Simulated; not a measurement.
# CaSi2: the cost of one run

Program: an electronic-structure code. Level of theory: DFT PBE, scalar-relativistic, plane waves, PAW. These are calculated values, not measurements.

1 further run of the same task is left out (set aside as unsound or not needed).

## 1. Starting point

The structure is trigonal, space group R-3m (No. 166). Conventional cell: a = 3.873 Å, b = 3.873 Å, c = 11.848 Å, α = 90.00°, β = 90.00°, γ = 120.00°. Around Ca (site symmetry -3m) lie 6 C at 2.61 Å. Around C (site symmetry 3m) lie 1 C at 1.25 Å.

As a file:

```
Ca C
1.0
     1.93646    1.11802    3.94940
    -1.93646    1.11802    3.94940
     0.00000   -2.23604    3.94940
Ca C
1 2
Direct
  0.00000 0.00000 0.00000
  0.55292 0.55292 0.55292
  0.44708 0.44708 0.44708
```

It goes back to an entry of the Materials Project, which need not be the stable form.

This cell was relaxed beforehand with the same method: volume 17.10 Å³/atom, gap on the mesh 2.80 eV.

## 2. The substitution C → Si

CaSi2 starts from the relaxed positions of CaC2, with all lengths scaled by 1.137, a guess from tabulated radii.

## 3. Probe: one point at the start (CaSi2)

File input.yaml:

```yaml
crystal:
  lattice:
    - [2.2011741236, 1.2708484728, 4.4892737004]
    - [-2.2011741236, 1.2708484728, 4.4892737004]
    - [0.0, -2.5416969456, 4.4892737003]
  atoms:
    - { symbol: Ca, position: [0.0, 0.0, 0.0] }
    - { symbol: Si, position: [0.5529160176, 0.5529160176, 0.5529160176] }
    - { symbol: Si, position: [0.4470839824, 0.4470839824, 0.4470839824] }
basis:
  ecutwfc: 420
kpoints:
  mp_grid: { grid: [6, 6, 6] }
hamiltonian:
  xc: pbe
scf:
  occupations: { method: gaussian, width: 0.1 }
output:
  forces: true
  stress: true
  eigenvalues: true
```

**Question.** How long does this run take on 1 thread of an x86-64 CPU, shared host, and how much memory does it need?

About 1.5 s, with a peak of 0.4 GiB.
